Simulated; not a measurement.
Level of theory: DFT PBE, scalar-relativistic, plane waves, PAW. Cutoff 420 eV, Γ-centred meshes of about 0.25 Å⁻¹ or finer for metals and 0.3 Å⁻¹ for insulators (2π included), Gaussian smearing. These runs have no spin polarisation.

All energies are static (0 K, no zero-point motion).

Two relaxed structures of InCuO:

A.

Space group I-4m2 (No. 119). a = 8.409 Å, b = 8.409 Å, c = 6.034 Å, α = 90.00°, β = 90.00°, γ = 90.00°
```tsv
atom	site	symmetry	x	y	z
In	8i	.m.	0.7117	0.5000	0.2536
Cu	8h	..2	0.8470	0.6530	0.7500
O	8i	.m.	0.0000	0.7921	0.8679
```

B.

Space group Pmmn:1 (No. 59). a = 3.425 Å, b = 4.125 Å, c = 6.354 Å, α = 90.00°, β = 90.00°, γ = 90.00°
```csv
atom,site,symmetry,x,y,z
In,2b,mm2,0.0000,0.5000,0.1713
Cu,2a,mm2,0.5000,0.5000,0.5097
O,2a,mm2,0.5000,0.5000,0.9552
```

Question: Which is lower in energy, and by how much?

Answer: B is lower, by 127 meV/atom. A has space group I-4m2 (No. 119), 17.8 Å³/atom and a gap of 0.33 eV on its mesh; B has space group Pmmn (No. 59), 15.0 Å³/atom and no gap. Counting O atoms around Cu and In (those within 1.25 times the shortest such distance or 1.15 times the sum of covalent radii; a plus sign parts nearer from farther groups; the shortest distance is added where it exceeds 1.18 times the sum of covalent radii), A has In 1+2, Cu 2 and B has In 4, Cu 1+1 from 2.8 Å. The denser one is the lower, and pressure would at first widen the difference. Both come from trial cells of a structure search.

Kohn–Sham gaps at this level usually fall short of measured ones. No Hubbard U is applied to the 3d shell of Cu. Trial moments fell under 0.15 μB along the way in I-4m2 and Pmmn; another start might hold them. Small gaps are read on the mesh alone, and bands can cross between its points. Cells relaxed within their symmetry can be saddle points.

Wall-clock times, where recorded: PBE cell relaxation (4 runs, 6 to 12 atoms), 5.9 to 23 min each on one thread; PBE phonon run, 22 min on 3 threads. They ran on Intel Xeon at 2.5 GHz (Skylake/Cascade Lake). Launch command of the longest: `dft run input.yaml --threads 1 --pin off --max-ram 2560MiB --backend cpu --events-out ev --progress --plain --runs-dir out`. This isn't a like-for-like benchmark. The hosts were shared, so the times are rough. The program was a development build.
